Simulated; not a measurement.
Theory: DFT PBE, scalar-relativistic, plane waves, PAW. All cells share a 420 eV cutoff and Γ-centred k meshes spaced at most about 0.3 Å⁻¹ (about 0.25 or finer for metals, 2π included). No spin polarisation.

All energies are static (0 K, no zero-point motion).

Compare these two cells of Si3Mo, each relaxed at this level.

A. Space group Cmc2_1 (No. 36), orthorhombic, a = 7.821 Å, b = 5.010 Å, c = 5.899 Å. Si on a site of symmetry m has 4 Si at 2.54–2.67 Å, 3 Mo at 2.55–2.70 Å, 2 Si at 2.82 Å and 4 Si at 3.12–3.27 Å; Si on a site of symmetry 1 is surrounded by 3 Mo at 2.54–2.64 Å, 4 Si at 2.54–2.67 Å, 1 Si at 2.82 Å, 2 Si at 3.02 Å and 2 Si at 3.27–3.39 Å; Mo has 9 Si at 2.54–2.70 Å.

B. Space group P-6m2 (No. 187), hexagonal, a = 2.982 Å, c = 7.759 Å. Si on a site of symmetry -6m2 is surrounded by 6 Si at 2.62 Å and 6 Si at 2.98 Å; Si on a site of symmetry 3m has 3 Mo at 2.56 Å, 3 Si at 2.62 Å and 6 Si at 2.98 Å; around Mo lie 6 Si at 2.56 Å and 6 Mo at 2.98 Å.

Question: Which would you expect to be lower, and how large is the difference?

Answer: A is lower, by 283 meV/atom. A has space group Cmc2_1 (No. 36), 14.4 Å³/atom and no gap on its mesh; B has space group P-6m2 (No. 187), 14.9 Å³/atom and no gap. Counting Si atoms around Mo (those within 1.25 times the shortest such distance or 1.15 times the sum of covalent radii), A has Mo 9 and B has Mo 6. A holds Si–Si bonds in all directions (shortest 2.54 Å); in B the shortest Si–Si distance is 2.62 Å, near bonding range too. The denser one is the lower, and pressure would at first widen the difference. Origin: A, invented, then shaken at random and relaxed again; B, invented.

Cells relaxed within their symmetry can be saddle points.
